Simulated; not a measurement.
All numbers below come from DFT PBE, scalar-relativistic, plane waves, PAW. Each cell gets a short relaxation within its symmetry: 420 eV, a coarse mesh through Γ, smearing of 0.2 eV, at most 16 steps to 0.08 eV/Å and 0.8 GPa. Magnetic atoms start with parallel moments. Energies are free energies per atom, good to about 0.1 eV/atom between metallic cells, end volumes are rough, and groups of ends are read at 0.1 Å.

Two unrelaxed guesses for Mg2Ti2O3:

A.

```cif
data_structure
_symmetry_space_group_name_H-M 'P-6m2'
_symmetry_Int_Tables_number 187
_cell_length_a 4.1490
_cell_length_b 4.1490
_cell_length_c 7.3700
_cell_angle_alpha 90.000
_cell_angle_beta 90.000
_cell_angle_gamma 120.000
_cell_volume 109.87
loop_
_atom_site_label
_atom_site_type_symbol
_atom_site_symmetry_multiplicity
_atom_site_Wyckoff_symbol
_atom_site_fract_x
_atom_site_fract_y
_atom_site_fract_z
_atom_site_occupancy
Mg1 Mg 1 a 0.00000 0.00000 0.00000 1
Mg2 Mg 1 c 0.33333 0.66667 0.00000 1
Ti1 Ti 2 g 0.00000 0.00000 0.34978 1
O1 O 3 k 0.18231 0.81769 0.50000 1
```

B.

```cif
data_structure
_symmetry_space_group_name_H-M 'P6/mmm'
_symmetry_Int_Tables_number 191
_cell_length_a 4.9274
_cell_length_b 4.9274
_cell_length_c 4.3361
_cell_angle_alpha 90.000
_cell_angle_beta 90.000
_cell_angle_gamma 120.000
_cell_volume 91.17
loop_
_atom_site_label
_atom_site_type_symbol
_atom_site_symmetry_multiplicity
_atom_site_Wyckoff_symbol
_atom_site_fract_x
_atom_site_fract_y
_atom_site_fract_z
_atom_site_occupancy
Mg1 Mg 1 b 0.00000 0.00000 0.50000 1
Mg2 Mg 1 a 0.00000 0.00000 0.00000 1
Ti1 Ti 2 c 0.33333 0.66667 0.00000 1
O1 O 3 f 0.50000 0.00000 0.00000 1
```

Question: Which is lower as given, and which after relaxing?

Answer: As given, A is lower by 2.95 eV/atom. Relaxed, B is lower by 0.44 eV/atom, so the order turns round. A goes from P-6m2 at 15.7 Å³/atom to P-6m2 at 29.5 Å³/atom and gains 0.95 eV/atom. B goes from P6/mmm at 13.0 Å³/atom to P6/mmm at 29.3 Å³/atom and gains 4.34 eV/atom. The closest pair in A goes from Ti–O at 1.72 Å to Ti–O at 1.84 Å. The closest pair in B goes from Ti–O at 1.42 Å to Ti–O at 1.84 Å. At the end: counting O atoms around Mg and Ti (those within 1.25 times the shortest such distance or 1.15 times the sum of covalent radii; the shortest distance is added where it is long for a bond; a slash parts the counts of unlike sites), A has Mg 6 from 4.4 Å/6 from 4.5 Å, Ti 3 and B has Mg 6 from 3.2 Å/12 from 4.3 Å, Ti 3. The lowest end among all the guesses of this search lies 0.86 eV/atom under the better of the two.

Other magnetic orders may lie lower.

Cost: of two of the runs behind this (PBE cell relaxation; inputs of 7 atoms), the shorter took 78 s of wall time and the longer 1.8 min, on one thread of Intel Xeon 6975P-C (Granite Rapids). Launch command: `dft run input.yaml --threads 1 --pin off --max-ram 2560MiB --backend cpu --events-out ev --progress --plain --runs-dir out`. The hosts were shared, so the times are rough. The program was a development build.
